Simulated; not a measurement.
# Calculated ³⁷Cl NMR of the central transition for Hg3Se2Cl2

Cell: a COD entry, its atoms then relaxed with PBE in this cell.

Space group I2_13 (No. 199); a = 9.0600 Å.

| site | Wyckoff | site symmetry | x | y | z |
| --- | --- | --- | --- | --- | --- |
| Hg | 12b | 2.. | 0.3103 | 0.0000 | 0.2500 |
| Se | 8a | .3. | 0.2778 | 0.2778 | 0.2778 |
| Cl | 8a | .3. | 0.0155 | 0.0155 | 0.0155 |

One atom of each set is listed; the run and its k-mesh use a cell of 14 atoms with edges of 7.85, 7.85, 7.85 Å.

Level of theory: DFT, r2SCAN, plane waves and PAW, scalar-relativistic, 500 eV cutoff, Γ-centred 5×5×5 k-points, Fermi–Dirac smearing 0.02 eV.

³⁷Cl has I = 3/2 and Q = -63.93 mb (Pyykkö 2018); at 16.4 T its Larmor frequency is ν₀ = 57.0 MHz. Only the quadrupole interaction is simulated: positions count from each site's isotropic chemical shift, and J coupling is left out, as are shift anisotropy and dipolar coupling, which fast spinning averages.

(1) Simulate the second-order pattern (fast magic-angle spinning, Gaussian broadening 2 kHz) of site Cl (6 Hg at 2.88–3.42 Å).

## Answers

(1) The calculation gives C_Q = 6.89 MHz and η = 0.00, so ν_Q = 3.44 MHz and the centre of gravity lies at -365 ppm (-20.8 kHz).

```
offset (kHz)  height
      -54.09       0
      -52.49       1
      -50.90       4
      -49.31       5
      -47.72       5
      -46.12       5
      -44.53       5
      -42.94       5
      -41.34       6
      -39.75       6
      -38.16       6
      -36.57       6
      -34.97       8
      -33.38      36
      -31.79      79
      -30.20      59
      -28.60      46
      -27.01      41
      -25.42      38
      -23.83      37
      -22.23      36
      -20.64      36
      -19.05      36
      -17.45      38
      -15.86      40
      -14.27      43
      -12.68      47
      -11.08      56
       -9.49      78
       -7.90     100
       -6.31      29
       -4.71       1
```

An axis of threefold or higher order runs through Cl, so V_zz lies along it and η is zero.

Without spin–orbit coupling the gradients at and beside Hg can be off by some per cent, at some sites by more.

Timing: the run behind this (14 atoms in its input) took 2.2 min (wall time) on one thread of Arm Neoverse V2. Command: `dft run input.yaml --threads 1 --pin off --max-ram 2560MiB --backend cpu --events-out ev --progress --plain --runs-dir out`. The host was shared, so the time is rough. The program was a development build.
